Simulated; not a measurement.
input.yaml

```yaml
crystal:
  lattice:
    - [3.8621009785, 0.0, 0.0]
    - [-1.9310504892, 3.3446775594, 0.0]
    - [0.0, 0.0, 12.4160252992]
  atoms:
    - { symbol: La, position: [1.0, 1.0, 1.0] }
    - { symbol: La, position: [1.0, 1.0, 0.5] }
    - { symbol: La, position: [0.3333333333, 0.6666666667, 0.75] }
    - { symbol: La, position: [0.6666666667, 0.3333333333, 0.25] }
hamiltonian:
  xc: blyp
  pseudopotentials:
    kind: paw_fr
    paw:
      La: "pseudopotentials/La.paw"
basis:
  ecutwfc: 420
  fft_grid_basis: typed
kpoints:
  mp_grid: { grid: [9, 9, 3], shift: [0, 0, 0] }
magnetization:
  noncollinear: true
  spin_orbit: true
scf:
  occupations: { method: fermi_dirac, width: 0.1 }
```

and its output:

```
Engine: dft, x86_64-unknown-linux-gnu
Pseudopotentials: kind: paw_fr
Pseudopotential: La, paw_fr, valence charge 11, recommended cutoff 420 eV (normal) 
Functional definition: BLYP
  parameter beta = 0.0042
  parameter a = 0.04918
  parameter b = 0.132
  parameter c = 0.2533
  parameter d = 0.349
  exchange = b88_x(beta = beta)
  correlation = lyp_c(a = a, b = b, c = c, d = d)
non-collinear run that drives no moment, with spin-orbit: no starting moment large enough to seed its density (crystal.atoms[].spin), no starting occupations that ask for one, no magnetisation constraint and no magnetic field, so the semilocal B_xc is pinned to zero
Crystal: 4 atoms, lattice volume = 160.384 Å³
Basis set: ecut = 420 eV, 3125 PW (Γ), exchange–correlation on 54×54×180 points (8 copies of the dense FFT grid, shifted against one another)
Bands: 54, of which v1, the nominal top of the filled ones, is band 44 counted from 1 (43 counted from 0)
Symmetry: 24 space group operations + 24 with time reversal
Magnetic group: BNS 194.264 (UNI 1494), of the structure as read, at distance tolerance 5.4e-5 Å
k-points: 24 of 243
Projection manifold: j_resolved (fully-relativistic pseudo-atomic orbitals)
Non-local potential: La, projectors of the file, l = 0: 3, l = 1: 4, l = 2: 4, l = 3: 6
PAW form: soft (Blöchl's): semilocal exchange-correlation on the pseudo side does not see the compensation charge
PAW frozen core: La, regenerated for the run's functional, and the local potential with it (the file was generated under x = pbe(κ = 0.804, μ = 0.2195149727645171), c = pbe(β = 0.06672455060314922))
PAW one-centre angular grid: La, 590 points (default); XC on 64 Gauss nodes
Initial density: superposition of atomic densities (chi_scale 0.1, normalization cell)
Initial wavefunctions: pseudopotential atomic-orbital guess
Functional: x = b88, c = lyp
SCF iter   1: F=—  HF=-25097.741651 eV  |F-HF|=—  |Δ(HF+E_count)|=         —  Δρ=1.75e-2  dr2=4.96e-1  dr2_m=0.00e0 (ungated)  ethr=3.10e-3  |M|=0.00e0 ∫|m|=0.00e0 μB  |m|>n=0.0e0 m-floor=0.0e0 τ_xc=0.0e0  β_m=0.30  ⟨swp⟩=6.7  Hψ=9211  notcnv=0
automatic band count: the SCF goes on with 64 bands, as 54 were too few: the levels above may hold too much charge
spin=Noncollinear: Kerker preconditioning applied to the charge; magnetization (m_x, m_y, m_z) channels mix plain (no charge-response kernel on spin).
SCF iter   2: F=—  HF=-25097.647740 eV  |F-HF|=—  |Δ(HF+E_count)|=   9.39e-2  Δρ=1.24e-2  dr2=2.57e-1  dr2_m=0.00e0 (ungated)  ethr=1.13e-3  |M|=0.00e0 ∫|m|=0.00e0 μB  |m|>n=0.0e0 m-floor=0.0e0 τ_xc=0.0e0  β_m=0.64  ⟨swp⟩=4.1  Hψ=1275  notcnv=0
SCF iter   3: F=—  HF=-25097.556077 eV  |F-HF|=—  |Δ(HF+E_count)|=   9.17e-2  Δρ=1.64e-3  dr2=4.34e-3  dr2_m=0.00e0 (ungated)  ethr=5.85e-4  |M|=0.00e0 ∫|m|=0.00e0 μB  |m|>n=0.0e0 m-floor=0.0e0 τ_xc=0.0e0  β_m=0.82  ⟨swp⟩=8.3  Hψ=2644  notcnv=0  defer=46
SCF iter   4: F=—  HF=-25097.558553 eV  |F-HF|=—  |Δ(HF+E_count)|=   2.48e-3  Δρ=1.09e-3  dr2=2.26e-3  dr2_m=0.00e0 (ungated)  ethr=9.87e-6  |M|=0.00e0 ∫|m|=0.00e0 μB  |m|>n=0.0e0 m-floor=0.0e0 τ_xc=0.0e0  β_m=0.83  ⟨swp⟩=4.2  Hψ=1849  notcnv=0  defer=4
SCF iter   5: F=—  HF=-25097.558349 eV  |F-HF|=—  |Δ(HF+E_count)|=   2.04e-4  Δρ=3.24e-4  dr2=2.21e-4  dr2_m=0.00e0 (ungated)  ethr=5.13e-6  |M|=0.00e0 ∫|m|=0.00e0 μB  |m|>n=0.0e0 m-floor=0.0e0 τ_xc=0.0e0  β_m=0.92  ⟨swp⟩=3.4  Hψ=1607  notcnv=0
SCF iter   6: F=—  HF=-25097.558416 eV  |F-HF|=—  |Δ(HF+E_count)|=   6.77e-5  Δρ=6.34e-5  dr2=9.02e-6  dr2_m=0.00e0 (ungated)  ethr=5.02e-7  |M|=0.00e0 ∫|m|=0.00e0 μB  |m|>n=0.0e0 m-floor=0.0e0 τ_xc=0.0e0  β_m=0.96  ⟨swp⟩=3.0  Hψ=1487  notcnv=0
SCF iter   7: F=—  HF=-25097.558454 eV  |F-HF|=—  |Δ(HF+E_count)|=   3.75e-5  Δρ=9.52e-6  dr2=3.98e-7  dr2_m=0.00e0 (ungated)  ethr=2.05e-8  |M|=0.00e0 ∫|m|=0.00e0 μB  |m|>n=0.0e0 m-floor=0.0e0 τ_xc=0.0e0  β_m=0.98  ⟨swp⟩=2.3  Hψ=1399  notcnv=0
SCF iter   8: F=-25097.558454 eV  HF=-25097.558454 eV  |F-HF|=3.49e-10  |Δ(HF+E_count)|=   1.07e-7  Δρ=4.05e-6  dr2=4.28e-8  dr2_m=0.00e0 (ungated)  ethr=2.27e-10  |M|=0.00e0 ∫|m|=0.00e0 μB  |m|>n=0.0e0 m-floor=0.0e0 τ_xc=0.0e0  ⟨swp⟩=3.1  Hψ=1847  notcnv=0
SCF 1 converged in 8 iterations: F = -25097.558454 eV  dr2 = 4.28e-8
SCF converged after 8 iterations
Magnetization: |M| = 0.0000 μB,  M = (+0.0000, +0.0000, +0.0000) μB
Absolute magnetization: 0.0000 μB (∫|m|)
  site 0: m = (+0.0000, +0.0000, +0.0000) μB, |m| = 0.0000 μB  (R = 1.58 Å)
  site 1: m = (+0.0000, +0.0000, +0.0000) μB, |m| = 0.0000 μB  (R = 1.58 Å)
  site 2: m = (+0.0000, +0.0000, +0.0000) μB, |m| = 0.0000 μB  (R = 1.58 Å)
  site 3: m = (+0.0000, +0.0000, +0.0000) μB, |m| = 0.0000 μB  (R = 1.58 Å)
Free energy (F): -25097.558454 eV
Harris-Foulkes:  -25097.558454 eV  (|F-HF|=3.49e-10)
Internal energy: -25097.316640 eV  (E = F + TS)
E sigma→0 (E₀):  -25097.437547 eV
Entropy (-TS):   -0.241813 eV (-60.453 meV/atom)
Fermi energy:    10.601940 eV
--- Per-component energies (eV) ---
  E_band       = -209.225497
  E_kinetic    = 768.292286
  E_local      = -1446.486589  (includes V_loc(G=0)·N_el)
  E_nonlocal   = 378.465820
  E_hartree    = 457.740031
  E_xc         = -543.062493
  E_vxc        = -573.002437  (∫ρ·V_xc dr)
  E_paw        = -21772.155689  (= ΣΔE_a)
  E_vpaw       = -251.972582  (= ΣTr[D̂ρ^β])
  E_aug_tail   = -0.000001  (compensation charges beyond the density's cutoff)
  E_ewald      = -2940.458512
  E_core_change = 0.348506  (= ΣΔE_core)
  E_smearing   = -0.241813  (= −TS)
  E_closure    = 0.000000  (closes the sum)
  Σ components = -25097.558454   (vs F -25097.558454, Δ=0.00e0)
```

Run time: a run of the calculation behind this (4 atoms in its input) took 12 s (wall time) on 4 threads (processor not recorded). The program was a development build.
